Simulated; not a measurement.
Theory: DFT PBE, scalar-relativistic, plane waves, PAW. Settings: cutoff 420 eV, Γ-centred meshes spaced at most about 0.3 Å⁻¹, and about 0.25 Å⁻¹ or finer for metals (2π included), Gaussian smearing. No spin polarisation.

All energies are static (0 K, no zero-point motion).

Two forms of MgCd3Se4 were relaxed alike.

A.

```xyz
8
Lattice="4.3540 0.0000 0.0000 0.0000 4.3540 0.0000 0.0000 0.0000 12.2378" Properties=species:S:1:pos:R:3 pbc="T T T"
Mg    2.1770    2.1770    6.1189
Cd    0.0000    0.0000    9.1154
Cd    2.1770    2.1770    0.0000
Cd    0.0000    0.0000    3.1223
Se    2.1770    0.0000    1.5606
Se    0.0000    2.1770    4.6894
Se    2.1770    0.0000    7.5483
Se    0.0000    2.1770   10.6771
```

B.

```xyz
8
Lattice="5.6925 0.0000 0.0000 0.0000 5.6925 0.0000 0.0000 0.0000 5.6925" Properties=species:S:1:pos:R:3 pbc="T T T"
Mg    0.0000    0.0000    0.0000
Cd    2.8463    0.0000    2.8463
Cd    2.8463    2.8463    0.0000
Cd    0.0000    2.8463    2.8463
Se    0.0000    2.8463    0.0000
Se    2.8463    2.8463    2.8463
Se    0.0000    0.0000    2.8463
Se    2.8463    0.0000    0.0000
```

Question: Which would you expect to be lower, and how large is the difference?

Answer: A is lower, by 125 meV/atom. A has Mg and Cd ordered on zinc blende sites, space group P-4m2 (No. 115), 29.0 Å³/atom and a gap of 0.92 eV on its mesh; B has Mg and Cd ordered on rock salt sites, space group Pm-3m (No. 221), 23.1 Å³/atom and no gap. Counting Se atoms around Cd and Mg (those within 1.25 times the shortest such distance or 1.15 times the sum of covalent radii, 1.27 where that leaves under three), A has Mg 4, Cd 4 and B has Mg 6, Cd 6. The lower one is the more open, so pressure narrows the difference. Both come from invented guesses.

Kohn–Sham gaps at this level usually fall short of measured ones. The zero gap of Pm-3m may come from the functional, which often closes small gaps. Cells relaxed within their symmetry can be saddle points.
